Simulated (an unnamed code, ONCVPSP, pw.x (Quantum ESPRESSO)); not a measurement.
**oxygen (O): does the ONCV potential hold in the solid?**

O, optimised norm-conserving Vanderbilt (ONCV), made with ONCVPSP 4.0.1 (PBEsol, scalar-relativistic). Core [He], reference 2s2 2p4. Waves: 2s: rc 0.70 bohr, ncon 4, nbas 9, qcut 10.5 1/bohr, local; 2p: rc 2.05 bohr, ncon 4, nbas 8, qcut 5.2 1/bohr, 2 projectors, debl 3.2 Ha; d scattering state at 0.02 Ha: rc 1.70 bohr, ncon 4, nbas 8, qcut 5.1 1/bohr, 1 projector. Local part: the s channel. Core correction: Teter function, fcfact 4.4, rcfact 1.8.

Crystal test: sc O in pw.x 7.5, no spin, 17³ k-points, Fermi–Dirac smearing 0.01 Ry, cutoffs 125/500 Ry. The reference is all-electron LAPW (unnamed code) with the same functional, mesh and smearing; V0 and B0 come from Birch–Murnaghan fits to the pressures at five volumes. Errors are pseudo minus all-electron; Δ is the rms difference of the E(V) curves that follow from these fits, minima aligned, over ±6 % about the mean V0. Mesh and smearing are coarse, so the numbers serve the comparison and aren't converged zero-temperature values; the lattice is a test structure that the element need not adopt. Spin polarisation is left out.

All-electron: a0 = 1.964 Å (V0 = 7.57 Å³/atom), B0 = 199.3 GPa.

How far does the potential miss the all-electron equation of state?

mean pressure error (GPa): +0.67; a0 (Å): 1.966; a0 error (%): +0.12; B0 error (%): -2.7; Δ (meV/atom): 1.1. The largest radius (2.05 bohr) exceeds half the bond length (1.85 bohr), so the spheres overlap, which is one possible source of error among others.

| V (Å³/atom) | P all-electron (GPa) | P pseudo (GPa) |
| --- | --- | --- |
| 7.187 | 11.72 | 12.26 |
| 7.376 | 5.56 | 6.18 |
| 7.565 | 0.20 | 0.88 |
| 7.754 | -4.48 | -3.75 |
| 7.943 | -8.56 | -7.78 |

At the middle volume, how do free energy and pressure move when the wave cutoff is lowered (ecutrho kept at four times it)?

```json
{"cutoff (Ry)": "56", "shift of F (meV/atom)": "+818.5", "shift of P (GPa)": "-47.39"}
{"cutoff (Ry)": "75", "shift of F (meV/atom)": "+175.9", "shift of P (GPa)": "-15.80"}
{"cutoff (Ry)": "100", "shift of F (meV/atom)": "+11.2", "shift of P (GPa)": "-2.13"}
```

The run at the middle volume (165 k-points, 6 iterations) took about 16 s on one core of a shared host (Intel(R) Xeon(R) Platinum 8375C CPU @ 2.90GHz, 96 threads, 744 GiB, load 31).
